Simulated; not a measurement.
Stackings of close-packed layers of VN (capitals for V, lower case for the other element), each relaxed to a stress under 0.05 GPa; energies count from the stacking AcBaCb (R-3m).

Method: DFT PBEsol, scalar-relativistic, plane waves, PAW.

Cutoff 420 eV, Gaussian smearing of 0.10 eV, energies at zero smearing, symmetry of each start kept, no spin polarisation.

| start | atoms | k mesh | excess energy (meV/atom) | spacing of like layers (Å) | a (Å) |
| --- | --- | --- | --- | --- | --- |
| AbAc | 4 | 15×15×9 | -91.8 | 2.630 | 2.717 |
| AcBc | 4 | 15×15×9 | -101.5 | 2.549 | 2.741 |
| AcBcAbCb | 8 | 15×15×5 | -14.3 | 2.488 | 2.791 |
| AcBaCbAbCaBc | 12 | 15×15×3 | -14.0 | 2.408 | 2.845 |
| AcBcAcBaCb | 10 | 15×15×4 | -20.8 | 2.444 | 2.819 |
| AcBaCbAcBaCbAbCb | 16 | 15×15×3 | -8.5 | 2.411 | 2.841 |

Zero in every row: gap on the mesh (eV).

Small energy differences in metals hang on the k mesh (about 10 mJ/m² or 1 to 2 meV/atom on the mesh of the relaxation).

Cost: 6 runs of about 13 core-minutes in all, on Intel Xeon 6975P-C (Granite Rapids) (shared hosts).